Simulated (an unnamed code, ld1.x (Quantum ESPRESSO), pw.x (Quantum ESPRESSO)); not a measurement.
# From atom to crystal: PAW potential for Gd (Z = 64)

gadolinium, PAW, made with ld1.x (Quantum ESPRESSO) 7.5 (PBEsol, scalar-relativistic). Core [Kr] 4d10, reference 4f7 5s2 5p6 5d1 6s0 6p0 (charge +2). Waves: 5s (bound): rcut 1.70, rcutus 1.85 bohr; 6s (bound, empty): rcut 1.70, rcutus 1.85 bohr; 5p (bound): rcut 2.00, rcutus 2.20 bohr; 6p (bound, empty): rcut 2.00, rcutus 2.20 bohr; 5d (bound): rcut 2.40, rcutus 3.35 bohr; 5d channel at -0.7 Ry: rcut 2.40, rcutus 3.35 bohr; 4f (bound): rcut 1.15, rcutus 1.50 bohr; 4f channel at -1.35 Ry: rcut 1.15, rcutus 1.50 bohr. Local part: all-electron potential smoothed inside 1.65 bohr (lloc = -1). Core correction: a·sin(br)/r model core inside 1.55 bohr. Augmentation charge: BG, radius 1.15 bohr.

Crystal test: fcc Gd in pw.x 7.5, no spin, 12³ k-points, Fermi–Dirac smearing 0.01 Ry, cutoffs 120/900 Ry. The lattice is a test structure that the element need not adopt, and mesh and smearing are coarse. Spin polarisation and strong correlation are left out, which matters for this element.

pw.x input:

```
&control
  calculation='scf', prefix='x', pseudo_dir='./', outdir='./tmp', tstress=.true., disk_io='low'
/
&system
  ibrav=0, nat=1, ntyp=1, ecutwfc=120, ecutrho=900, nbnd=17,
  occupations='smearing', smearing='fd', degauss=0.01
/
&electrons
  conv_thr=1e-09, mixing_beta=0.4, electron_maxstep=70
/
ATOMIC_SPECIES
Gd 1.0 Gd.UPF
CELL_PARAMETERS angstrom
  0.00000000 2.37278279 2.37278279
  2.37278279 0.00000000 2.37278279
  2.37278279 2.37278279 0.00000000
ATOMIC_POSITIONS crystal
Gd 0.0000 0.0000 0.0000
K_POINTS automatic
12 12 12 0 0 0
```

```bash
pw.x < Gd.scf.in > Gd.scf.out
```

Question: How does the run end?

Answer: Failed (c_bands: too many bands are not converged). The largest radius (3.35 bohr) exceeds half the bond length (3.17 bohr), so the spheres overlap, which is one possible source of error among others. Note: ghost state, extra bound levels that the all-electron valence spectrum of the same l lacks: d at -5.2 eV. A true bound ghost makes a file unfit for plane-wave use. Atomic configuration tests: test run stopped at test 3 of 7 (negative rho). The logarithmic derivative shows an extra or strongly shifted pseudo pole above the reference energy (d near -0.39 Ry). The log shows:

```
Message from routine setup:
     using ibrav=0 with symmetry is DISCOURAGED, use correct ibrav instead
     lattice parameter (alat)  =       6.3412  a.u.
     unit-cell volume          =     180.3020 (a.u.)^3
     number of electrons       =        18.00
     number of Kohn-Sham states=           17
     kinetic-energy cutoff     =     120.0000  Ry
     charge density cutoff     =     900.0000  Ry
     scf convergence threshold =      1.0E-09
     Exchange-correlation= SLA  PW   PSX  PSC
     number of k points=    72  Fermi-Dirac smearing, width (Ry)=  0.0100
     iteration #  1     ecut=   120.00 Ry     beta= 0.40
     c_bands:  1 eigenvalues not converged
     c_bands:  2 eigenvalues not converged
     c_bands:  5 eigenvalues not converged
     c_bands:  1 eigenvalues not converged
     [... 29 repeated lines left out ...]
     Error in routine c_bands (1):
     too many bands are not converged
```
